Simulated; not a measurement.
Theory: DFT PBE, scalar-relativistic, plane waves, PAW. Several structures of Sc2Ga3N3 were relaxed, and the powder pattern of one of them was computed from 10° to 70° in 2θ (λ = 1.5406 Å; lines under 1 % are left out).

Cu Kα1 powder pattern (kinematic, no thermal factors).
2θ (°) (relative intensity): 15.01 (1), 22.59 (8), 28.75 (46), 29.75 (22), 30.28 (4), 32.59 (42), 36.87 (97), 38.11 (51), 41.11 (100), 42.25 (10), 46.13 (5), 47.42 (6), 48.43 (17), 51.91 (4), 57.30 (56), 59.55 (31), 62.98 (2), 63.49 (7), 64.53 (2), 67.45 (8), 67.98 (3), 68.26 (2), 69.55 (10)

Question: Which structure gives it?
A.

```
Sc Ga N
1.0
     1.65873    0.95767   12.13034
    -1.65873    0.95767   12.13034
     0.00000   -1.91533   12.13034
Sc Ga N
2 3 3
Direct
  0.63061 0.63061 0.63061
  0.36939 0.36939 0.36939
  0.21861 0.21861 0.21861
  0.78139 0.78139 0.78139
  0.50000 0.50000 0.50000
  0.26794 0.26794 0.26794
  0.73206 0.73206 0.73206
  0.00000 0.00000 0.00000
```

B.

```
Sc Ga N
1.0
     3.31313    0.00000    0.00000
    -1.65656    2.86925    0.00000
     0.00000    0.00000   12.12043
Sc Ga N
2 3 3
Direct
  0.33333 0.66667 0.10830
  0.66667 0.33333 0.89170
  0.66667 0.33333 0.34488
  0.33333 0.66667 0.65512
  0.00000 0.00000 0.50000
  0.66667 0.33333 0.19684
  0.33333 0.66667 0.80316
  0.00000 0.00000 0.00000
```

C.

```
Sc Ga N
1.0
     3.10239    0.00000    0.00000
     0.00000    3.10239    0.00000
     0.00000    0.00000   11.79650
Sc Ga N
2 3 3
Direct
  0.50000 0.50000 0.81447
  0.50000 0.50000 0.18553
  0.00000 0.00000 0.00000
  0.00000 0.00000 0.38216
  0.00000 0.00000 0.61784
  0.00000 0.00000 0.81549
  0.00000 0.00000 0.18452
  0.50000 0.50000 0.00000
```

D.

```
Sc Ga N
1.0
    -1.55318    1.55318   11.51589
     1.55318   -1.55318   11.51589
     1.55318    1.55318  -11.51589
Sc Ga N
2 3 3
Direct
  0.59427 0.59427 0.00000
  0.40573 0.40573 0.00000
  0.00000 0.00000 0.00000
  0.20337 0.20337 0.00000
  0.79663 0.79663 0.00000
  0.09402 0.09402 0.00000
  0.90598 0.90598 0.00000
  0.50000 0.50000 0.00000
```

Answer: C. Its strongest line, at 2θ = 41.11°, has d = λ/(2 sin θ) = 2.194 Å and is the (1 1 0) reflection of the conventional P4/mmm cell with a = 3.102 Å, c = 11.797 Å. The others have their strongest lines at 35.7° (A); 34.6° (B); 34.8° (D).

The cells needn't be stable.
